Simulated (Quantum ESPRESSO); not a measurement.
Runs of Quantum ESPRESSO 7.5 on TiTe. It takes space group Pm-3m (No. 221, cubic). The conventional cell has a = 3.631 Å, b = 3.631 Å, c = 3.631 Å, α = 90.00°, β = 90.00°, γ = 90.00°. Around Ti (site symmetry m-3m) lie 8 Te at 3.14 Å. Around Te (site symmetry m-3m) lie 8 Ti at 3.14 Å. The cell comes from a database or a generator and needn't be the stable form of this composition.

```csv
level,potentials or basis,spin,U,cell,k mesh,cutoff (eV),smearing,hubbard projectors,double,start of the occupations,moments locked,magnetic state asked for,gap on the mesh (eV),pressure (GPa),moment (μB)
PBE+U,PseudoDojo 0.4.1 SR LDA standard,"collinear, ferromagnetic start",Ti d U = 6 eV,as given,5 × 5 × 5,1143,gaussian 0.05 eV,ortho-atomic,1,atomic,none,fm,none,(b),2.19
LDA+U,PseudoDojo 0.4.1 SR LDA standard,"collinear, ferromagnetic start",Ti d U = 6 eV,as given,5 × 5 × 5,1143,gaussian 0.05 eV,ortho-atomic,1,atomic,none,fm,none,(a),2.19
revPBE+U,PseudoDojo 0.4.1 SR LDA standard,"collinear, ferromagnetic start",Ti d U = 6 eV,as given,5 × 5 × 5,1143,gaussian 0.05 eV,ortho-atomic,1,atomic,none,fm,none,-0.2,2.19
PBE,SSSP 1.3 efficiency PBE,off,-,"atoms moved at random, drawn with an rms of 0.05 Å",7 × 7 × 7,748,fermi-dirac 0.05 eV,-,-,-,-,-,none,-10.7,-
PW91+U,PseudoDojo 0.4.1 SR LDA standard,"collinear, ferromagnetic start",Ti d U = 6 eV,as given,5 × 5 × 5,1143,gaussian 0.05 eV,ortho-atomic,1,atomic,none,fm,none,-1.5,2.19
PBEsol+U,PseudoDojo 0.4.1 SR LDA standard,"collinear, ferromagnetic start",Ti d U = 6 eV,as given,5 × 5 × 5,1143,gaussian 0.05 eV,ortho-atomic,1,atomic,none,fm,none,-4.6,2.19
RPBE+U,PseudoDojo 0.4.1 SR LDA standard,"collinear, ferromagnetic start",Ti d U = 6 eV,as given,5 × 5 × 5,1143,gaussian 0.05 eV,ortho-atomic,1,atomic,none,fm,none,0.3,2.19
```

Alike in all rows: task single point.

Task: Fill in the values left out.

Result: (a) -6.5; (b) -1.6.

Caveats: the U is typed as a test and isn't derived for this compound (some runs); the potentials were made for another functional, which shifts forces and pressure (some runs).

A k mesh can miss the band edges, and the runs leave out spin-orbit coupling on Te.

A gap of «none» marks a metal or a gap under the smearing width.

The runs don't all hold the same shells in valence.

Wall time of the runs with 2 atoms in the input: PBEsol+U single point, 11 s on 2 MPI ranks; PW91+U single point, 12 s on 2 MPI ranks; LDA+U single point, 13 s on 2 MPI ranks; RPBE+U single point, 13 s on 2 MPI ranks; revPBE+U single point, 14 s on 2 MPI ranks; PBE+U single point, 20 s on 2 MPI ranks; PBE single point, 99 s on one thread. They ran on Arm Neoverse V1 or Intel Xeon 6975P-C (Granite Rapids). Launch command of the longest: `OMP_NUM_THREADS=1 pw.x -in pw.in > pw.out`. The times give a sense of scale, and aren't a controlled comparison. The hosts were shared with other jobs.
